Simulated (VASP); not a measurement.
# MgO (Periclase): NMR shieldings

What are the shielding tensors of MgO (Periclase)? The cell is of the rock-salt type, one of the forms listed for this formula, which need not be the common one. The start is a cell from a database of measured crystal structures.

Main program and level: VASP 6.6.1; PBE; plane waves and PAW (Mg, O), in the first sound run; inputs show where later runs differ.

The database entry behind the starting cell differs from later determinations by our own check (about 0.1 % long), so it need not match the best structure at ambient conditions.

## 1. The structure

Symmetry: Fm-3m, No. 225, cubic system. Conventional cell: a = 4.217 Å, b = 4.217 Å, c = 4.217 Å, α = 90.00°, β = 90.00°, γ = 90.00°. Mg has 6 O at 2.11 Å nearest. Nearest to O lie 6 Mg at 2.11 Å. Farther neighbours and most contacts between anions are not listed.

## 2. Ground state

The next steps need an insulator, so the gap is checked first.

Contents of INCAR:

```
SYSTEM = MgO
PREC = Accurate
ENCUT = 520
EDIFF = 1E-07
NELM = 100
ISMEAR = 0
SIGMA = 0.01
LREAL = .FALSE.
ALGO = Normal
GGA = PE
NBANDS = 10
LORBIT = 11
LWAVE = .FALSE.
LCHARG = .FALSE.
KPAR = 4
```

Contents of POSCAR:

```
MgO
1.0
    0.0000000000      2.1085000000      2.1085000000
    2.1085000000      0.0000000000      2.1085000000
    2.1085000000      2.1085000000      0.0000000000
Mg O
1 1
Direct
    0.0000000000      0.0000000000      0.0000000000
    0.5000000000      0.5000000000      0.5000000000
```

Contents of KPOINTS:

```
Automatic mesh
0
Gamma
8 8 8
0 0 0
```

PAW data sets: Mg and O (PBE family, release 64).

Run with:

```sh
$ mpirun -np 4 vasp_std
```

What it wrote:

```text
[banner, memory and clock lines left out]
running    4 mpi-ranks, on    1 nodes
 distrk:  each k-point on    1 cores,    4 groups
 distr:  one band on    1 cores,    1 groups

 POSCAR found type information on POSCAR MgO
 POSCAR found :  2 types and       2 ions
 LDA part: xc-table for (Slater+PW92), standard interpolation
 POSCAR, INCAR and KPOINTS ok, starting setup
 FFT: planning ... GRIDC
 FFT: planning ... GRID_SOFT
 FFT: planning ... GRID
 WAVECAR not read
 entering main loop
       N       E                     dE             d eps       ncg     rms          rms(c)
DAV:   1     0.120462264606E+02    0.12046E+02   -0.47105E+03   668   0.706E+02
DAV:   2    -0.129402519098E+02   -0.24986E+02   -0.24437E+02   652   0.138E+02
DAV:   3    -0.134657953610E+02   -0.52554E+00   -0.52522E+00   698   0.178E+01
DAV:   4    -0.134668868890E+02   -0.10915E-02   -0.10915E-02   636   0.929E-01
DAV:   5    -0.134668904437E+02   -0.35547E-05   -0.35547E-05   670   0.526E-02    0.722E+00
DAV:   6    -0.119254617094E+02    0.15414E+01   -0.90854E+00   586   0.179E+01    0.224E+00
DAV:   7    -0.119126699585E+02    0.12792E-01   -0.49418E-02   614   0.218E+00    0.133E+00
DAV:   8    -0.119073398221E+02    0.53301E-02   -0.26531E-02   590   0.201E+00    0.207E-01
DAV:   9    -0.119070996832E+02    0.24014E-03   -0.35024E-04   654   0.144E-01    0.124E-01
DAV:  10    -0.119071239394E+02   -0.24256E-04   -0.40247E-04   626   0.163E-01    0.759E-03
DAV:  11    -0.119071254398E+02   -0.15004E-05   -0.16883E-06   628   0.118E-02    0.528E-03
DAV:  12    -0.119071253555E+02    0.84312E-07   -0.65556E-07   646   0.695E-03
   1 F= -.11907125E+02 E0= -.11907125E+02  d E =-.208129E-17
```

The job ended after 1.6 s (4 MPI ranks of Intel Xeon 6975P-C (Granite Rapids), shared host; peak memory 0.49 GiB; 4 s of CPU time).

Lines that name or quote the potential files are left out of all logs, and their timing lines are given in words.

Parts of OUTCAR (step 2):

```text
ion  position               nearest neighbor table
   1  0.000  0.000  0.000-   2 2.11   2 2.11   2 2.11   2 2.11   2 2.11   2 2.11
   2  0.500  0.500  0.500-   1 2.11   1 2.11   1 2.11   1 2.11   1 2.11   1 2.11

  LATTYP: Found a face centered cubic cell.
 ALAT       =     4.2170000000

 Subroutine GETGRP returns: Found 48 space group operations
 (whereof 48 operations were pure point group operations)

The static configuration has the point symmetry O_h .

 Found     29 irreducible k-points:

   k-points           NKPTS =     29   k-points in BZ     NKDIM =     29   number of bands    NBANDS=     10

   dimension x,y,z NGX =    24 NGY =   24 NGZ =   24
   dimension x,y,z NGXF=    48 NGYF=   48 NGZF=   48

   ENCUT  =  520.0 eV  38.22 Ry    6.18 a.u.   5.54  5.54  5.54*2*pi/ulx,y,z

   NELECT =       8.0000    total number of electrons

 k-points in reciprocal lattice and weights: Automatic mesh
   0.00000000  0.00000000  0.00000000       0.002
   0.12500000  0.00000000  0.00000000       0.016
   0.25000000  0.00000000  0.00000000       0.016
   0.37500000  0.00000000  0.00000000       0.016
   0.50000000  0.00000000  0.00000000       0.008
   0.12500000  0.12500000  0.00000000       0.012
   0.25000000  0.12500000  0.00000000       0.047
   0.37500000  0.12500000  0.00000000       0.047
   0.50000000  0.12500000  0.00000000       0.047
[...]
-0.37500000  0.50000000  0.12500000       0.023
  -0.25000000  0.50000000  0.25000000       0.012

 average (electrostatic) potential at core
       1 -35.0569       2 -69.5881

 E-fermi :   3.2158

 k-point     1 :       0.0000    0.0000    0.0000
  band No.  band energies     occupation
      1     -14.0848      2.00000
      2       3.1607      2.00000
      3       3.1607      2.00000
      4       3.1607      2.00000
      5       7.8529      0.00000
      6      18.9406      0.00000
      7      18.9406      0.00000
      8      18.9406      0.00000
      9      22.8479      0.00000
    ...

 k-point     2 :       0.1250    0.0000    0.0000
  band No.  band energies     occupation
      1     -13.9225      2.00000
      2       2.2077      2.00000
      3       3.0583      2.00000
      4       3.0583      2.00000
      5       8.7678      0.00000
      6      17.2626      0.00000
      7      19.2973      0.00000
      8      19.2973      0.00000
      9      23.6446      0.00000
    ...

 k-point     3 :       0.2500    0.0000    0.0000
  band No.  band energies     occupation
      1     -13.5010      2.00000
      2       0.5086      2.00000
      3       2.8222      2.00000
      4       2.8222      2.00000
      5      10.2165      0.00000
      6      15.7137      0.00000
      7      19.7844      0.00000
      8      19.7844      0.00000
      9      23.2555      0.00000
    ...

  Total        0.3936316      0.3936316      0.3936316     -0.0000000      0.0000000      0.0000000
  in kB       33.6395165     33.6395165     33.6395165     -0.0000000      0.0000000      0.0000000
  external PRESSURE =      33.6395165 kB  Pullay stress =       0.0000000 kB

  energy-cutoff  :      520.00
  volume of cell :       18.75
      direct lattice vectors                 reciprocal lattice vectors
     0.000000000  2.108500000  2.108500000    -0.237135404  0.237135404  0.237135404
     2.108500000  0.000000000  2.108500000     0.237135404 -0.237135404  0.237135404
     2.108500000  2.108500000  0.000000000     0.237135404  0.237135404 -0.237135404

 POSITION                                       TOTAL-FORCE (eV/Angst)
 -----------------------------------------------------------------------------------
      0.00000      0.00000      0.00000        -0.000000      0.000000      0.000000
      2.10850      2.10850      2.10850         0.000000     -0.000000     -0.000000
 -----------------------------------------------------------------------------------
    total drift:                               -0.000000     -0.000000      0.000000

  FREE ENERGIE OF THE ION-ELECTRON SYSTEM (eV)
  ---------------------------------------------------
  free  energy   TOTEN  =       -11.9071253555 eV

  energy  without entropy=      -11.9071253555  energy(sigma->0) =      -11.90712536

 total charge
# of ion       s       p       d       tot
------------------------------------------
    1        0.148   0.178   0.079   0.405
    2        1.542   3.559   0.000   5.101
--------------------------------------------------
tot          1.690   3.737   0.079   5.505

[... 3 further parts left out ...]
```

The gap is read on the k-mesh alone, so it is an upper bound where the band edges lie off the mesh.

This step gave:

```
free energy (TOTEN)            : -11.91 eV
Fermi energy                   : 3.216 eV
pressure                       : 3.364 GPa
gap on the k-mesh              : 4.692 eV
least direct gap on the k-mesh : 4.692 eV
```

The cell has a gap of 4.69 eV on this mesh and a pressure of +3.4 GPa, which holds the misfit of the given cell and coordinates with this functional, and any error of cutoff, mesh and data sets.

(Part 1 of 3 ends here.)

[Lines on the potential files, build, host, timing and source positions are cut from VASP's logs without a mark.]

[Logs are printed without paths, hosts, clocks, repeated set-up lines and the standing remarks that a program may print on its own settings, such as how far it seeks lower states.]

[Hosts, paths, dates, database ids (printed as entryN), source tags and the programs' standing remarks are cut or masked in the printed files.]
